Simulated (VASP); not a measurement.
Write the native input for VASP 6.6.1 that does the following.

```
Task                   : band structure
Functional             : LDA
Potentials or basis    : VASP PAW LDA potentials, release 64 (Ba_sv, O)
Cutoff                 : 520 eV
k mesh                 : 6 × 6 × 5
Occupations            : gaussian, width 0.02 eV
Spin                   : no spin polarisation
Further INCAR settings : ALGO = Normal; EDIFF = 1e-06
```

BaO:

```xyz
4
Lattice="3.9900 0.0000 0.0000 0.0000 3.9900 0.0000 0.0000 0.0000 5.3882" Properties=species:S:1:pos:R:3 pbc="T T T"
Ba    0.0000    0.0000    0.0000
Ba    1.9950    1.9950    2.6941
O     1.9950    1.9950    0.0000
O     0.0000    0.0000    2.6941
```

The cell comes from a database or a generator and needn't be the stable form of this composition.

The input as run:

POSCAR

```
BaO                                     
1.0
    3.9900381032      0.0000000000      0.0000000000
    0.0000000000      3.9900381032      0.0000000000
    0.0000000000      0.0000000000      5.3881639782
  Ba              O             
     2     2
Direct
     0.0000000000000000    0.0000000000000000    0.0000000000000000
     0.5000000000000000    0.5000000000000000    0.5000000000000000
     0.5000000000000000    0.5000000000000000    0.0000000000000000
     0.0000000000000000    0.0000000000000000    0.5000000000000000
```

INCAR.step1

```
PREC     = Accurate       # precision mode
ENCUT    = 520            # plane-wave cutoff, eV
EDIFF    = 1E-6           # SCF threshold, eV
ISMEAR   = 0              # smearing method
SIGMA    = 0.02           # smearing width, eV
LREAL    = F              # projectors in reciprocal space
LASPH    = T              # aspherical terms in the spheres
NELM     = 80             # most SCF steps
ALGO     = Normal         # electronic algorithm
ISIF     = 2              # what is computed and relaxed
LWAVE    = F              # write WAVECAR
LCHARG   = T              # write CHGCAR
```

KPOINTS.step1

```
Automatic mesh
0
Gamma
  6 6 5
```

INCAR.step2

```
PREC     = Accurate       # precision mode
ENCUT    = 520            # plane-wave cutoff, eV
EDIFF    = 1E-6           # SCF threshold, eV
ISMEAR   = 0              # smearing method
SIGMA    = 0.05           # smearing width, eV
LREAL    = F              # projectors in reciprocal space
LASPH    = T              # aspherical terms in the spheres
NELM     = 80             # most SCF steps
ALGO     = Normal         # electronic algorithm
ISIF     = 2              # what is computed and relaxed
LWAVE    = F              # write WAVECAR
LCHARG   = F              # write CHGCAR
ICHARG   = 11             # starting density
```

KPOINTS.step2

```
path GXMGZRAZ,XR,MA
10
line-mode
reciprocal
 0.0000000000  0.0000000000  0.0000000000  G
 0.0000000000  0.5000000000  0.0000000000  X

 0.0000000000  0.5000000000  0.0000000000  X
 0.5000000000  0.5000000000  0.0000000000  M

 0.5000000000  0.5000000000  0.0000000000  M
 0.0000000000  0.0000000000  0.0000000000  G

 0.0000000000  0.0000000000  0.0000000000  G
 0.0000000000  0.0000000000  0.5000000000  Z

 0.0000000000  0.0000000000  0.5000000000  Z
 0.0000000000  0.5000000000  0.5000000000  R

 0.0000000000  0.5000000000  0.5000000000  R
 0.5000000000  0.5000000000  0.5000000000  A

 0.5000000000  0.5000000000  0.5000000000  A
 0.0000000000  0.0000000000  0.5000000000  Z

 0.0000000000  0.5000000000  0.0000000000  X
 0.0000000000  0.5000000000  0.5000000000  R

 0.5000000000  0.5000000000  0.0000000000  M
 0.5000000000  0.5000000000  0.5000000000  A
```

Potentials or basis: VASP PAW LDA potentials, release 64 (Ba_sv, O).

The run is started by

```sh
$ cat potpaw_LDA.64/Ba_sv/POTCAR potpaw_LDA.64/O/POTCAR > POTCAR
$ cp INCAR.step1 INCAR
$ cp KPOINTS.step1 KPOINTS
$ mpirun -np 1 vasp_std > vasp.out
$ cp INCAR.step2 INCAR
$ cp KPOINTS.step2 KPOINTS
$ mpirun -np 1 vasp_std > vasp.out
```

It gave:

```yaml
Band_gap_on_the_k_mesh: 1.55 eV
Band_gap_along_the_path: 1.55 eV
```

Caveat: the log is that of the step along the path at fixed density, whose energy, stress, charges and moments have no meaning; spin-orbit coupling is left out, which moves the levels of the heavy elements.

Wall time 78 s on 1 thread of Intel(R) Xeon(R) Platinum 8488C (Sapphire Rapids), on a shared host, peak memory 0.25 GiB.
